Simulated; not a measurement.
# Sb, beta-Sn type: geometry optimisation

All numbers below come from an electronic-structure code, DFT, revPBE, plane waves (420 eV) with PAW, scalar-relativistic. (PAW data from PBE, frozen cores regenerated.)

k-point mesh 11×11×8, Fermi-Dirac smearing 0.1 eV, no spin polarisation. Cell and atoms relax.

Starting structure:

```yaml
crystal:
  lattice:
    - [-2.9676986405, 2.9676986405, 1.6203634577]
    - [2.9676986405, -2.9676986405, 1.6203634577]
    - [2.9676986405, 2.9676986405, -1.6203634577]
  atoms:
    - { symbol: Sb, position: [0.0, 0.0, 0.0] }
    - { symbol: Sb, position: [0.75, 0.25, 0.5] }
hamiltonian:
  xc: revpbe
  pseudopotentials:
    kind: paw
    paw:
      Sb: "pseudopotentials/Sb.paw"
basis:
  ecutwfc: 420
  fft_grid_basis: typed
kpoints:
  mp_grid: { grid: [11, 11, 8], shift: [0, 0, 0] }
magnetization:
  spin_polarized: false
scf:
  occupations: { method: fermi_dirac, width: 0.1 }
relax:
  max_steps: 60
  f_tol: 0.01
  cell: {}
```

**Question.** The pressure at the start is 3.1 GPa. By how much does the volume change?

**Answer.** From 28.54 to 30.01 Å³ per atom, 5.1 %. The final cell has a = 6.088 Å, c = 3.238 Å (c/a = 0.532).

**Question.** How much energy does the relaxation gain?

**Answer.** 16.8 meV per atom.

The k-point mesh keeps fewer symmetry operations than the starting structure has, so the cell can leave it.

Time and hardware: the revPBE relaxation behind this (2 atoms in its input) took 28 s on 2 threads of Arm Neoverse V2. The host was shared, so the time is rough. The program was a development build.
